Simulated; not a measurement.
What DFT gives for RbAg4Pb

```
CELL_PARAMETERS angstrom
6.01425 -0.23973 -0.03179
-3.21473 5.35534 -0.07773
-0.02581 -0.08779 4.96483
ATOMIC_POSITIONS crystal
Ag 0.46682 0.02024 0.49744
Ag 0.49604 0.49168 0.44848
Ag 0.98356 0.50075 0.45586
Rb 0.99078 0.03513 0.01024
Ag 0.35649 0.66967 0.02067
Pb 0.68418 0.33954 0.02742
```

The numbers come from plane-wave PAW DFT: a composed functional ({exchange: b88, correlation: lyp}), no spin polarisation, 420 eV, 4×4×4 Γ-centred k points, tetrahedron occupations. Nothing was relaxed.

- Forces: The largest is on Ag3: 2.43 eV/Å, components (1.44, 0.88, 1.75). It makes 171° with the line to a nearest neighbour, Pb6 at 2.57 Å, pointing away from it.
- Contacts: Ag–Pb at 2.57 Å: least valence density 0.45 e/Å³ and ELF 0.24 there. Ag–Ag at 2.75 Å: least valence density 0.28 e/Å³ and ELF 0.18 there. Rb–Ag at 3.20 Å: least valence density 0.10 e/Å³ and ELF 0.06 there. Both are smooth PAW fields, read partly inside the augmentation spheres.
- Stress: The pressure is 6.1 GPa (compression positive), so with the atoms held at these fractions the cell would first expand; the forces are large, so a full relaxation may end otherwise. The principal stresses 4.4, 5.1, 8.9 GPa differ, so its shape would change too.
- Electronic structure: It is a metal, with about 2.5 states/eV a cell as the mean within 0.25 eV of the Fermi level, mostly Pb p (47 %) and Ag s (27 %).
- Charges: Bader charges in e: Rb +0.68, Ag -0.19, Pb +0.09. In the mean Rb gives up most and Ag takes most.

Origin: a cell with a point defect, so it need not be a known compound. Caveats: empty levels are not fully converged; the k mesh is coarse if the cell is a metal; atoms or cell far from equilibrium; forces and stress under tetrahedra may miss the slope of the energy; forces of this functional can be a tenth off on these datasets.

The run behind this (6 atoms in its input) took 82 s of wall time on one thread (processor not recorded). The program was a development build.
